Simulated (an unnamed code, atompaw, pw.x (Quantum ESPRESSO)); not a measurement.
Equation-of-state test of one PAW (atompaw) potential (silicon (Si))

silicon, PAW, made with atompaw 4.2.0.5 (PBE, scalar-relativistic). Core [Ne], reference 3s1.75 3p2.25. Waves: 3s (bound): rc 2.35 bohr; 3s channel at 2.5 Ry: rc 2.35 bohr; 3p (bound): rc 2.35 bohr; 3p channel at 0.3 Ry: rc 2.35 bohr. Local part: ultrasoft scheme with l = 2 at 0 Ry, radius 1.85 bohr. Core correction: smooth core density matched at 2.20 bohr. Augmentation charge: sinc compensation charge, radius 1.95 bohr; PAW radius 2.35 bohr; waves and projectors: custom polynom vanderbiltortho.

Atomic tests: cutoffs needed: 6 Ry and 10 Ry (the cutoffs (Ry, on a coarse ladder) from which the occupation-weighted sum of valence levels, in a spherical-Bessel basis at the reference potential, stays within 10 and 1 mRy of its value at 400 Ry); ghost test: no extra level below or beside the all-electron valence levels (s, p, d, f tested) (spherical-Bessel basis up to 400 Ry, 20 bohr box); lowest eigenvalue of the overlap operator: 0.07 (s channel).

Crystal test: sc Si in pw.x 7.5, no spin, 13³ k-points, Fermi–Dirac smearing 0.01 Ry, cutoffs 40/400 Ry. The reference is all-electron LAPW (unnamed code) with the same functional, mesh and smearing; V0 and B0 come from Birch–Murnaghan fits to the pressures at five volumes. Errors are pseudo minus all-electron; Δ is the rms difference of the E(V) curves that follow from these fits, minima aligned, over ±6 % about the mean V0. Mesh and smearing are coarse, so the numbers serve the comparison and aren't converged zero-temperature values; the lattice is a test structure that the element need not adopt.

All-electron: a0 = 2.536 Å (V0 = 16.31 Å³/atom), B0 = 99.3 GPa.

Q: How far does the potential miss the all-electron equation of state?

A: mean pressure error (GPa): -0.53; a0 (Å): 2.531; a0 error (%): -0.18; B0 error (%): +0.5; Δ (meV/atom): 1.9.

```json
{"V (Å³/atom)": "15.506", "P all-electron (GPa)": "5.60", "P pseudo (GPa)": "4.97"}
{"V (Å³/atom)": "15.914", "P all-electron (GPa)": "2.57", "P pseudo (GPa)": "2.00"}
{"V (Å³/atom)": "16.322", "P all-electron (GPa)": "-0.08", "P pseudo (GPa)": "-0.60"}
{"V (Å³/atom)": "16.730", "P all-electron (GPa)": "-2.40", "P pseudo (GPa)": "-2.88"}
{"V (Å³/atom)": "17.138", "P all-electron (GPa)": "-4.42", "P pseudo (GPa)": "-4.86"}
```

Q: At the middle volume, how do free energy and pressure move when the wave cutoff is lowered (ecutrho held at 400 Ry)?

A:

```csv
cutoff (Ry),shift of F (meV/atom),shift of P (GPa)
18,+4.0,-0.07
24,+0.5,-0.02
32,+0.0,+0.00
```

The run at the middle volume (84 k-points, 8 iterations) took about 3.8 s on one core of a shared host (Intel(R) Xeon(R) Platinum 8488C, 192 threads, 744 GiB, load 79).
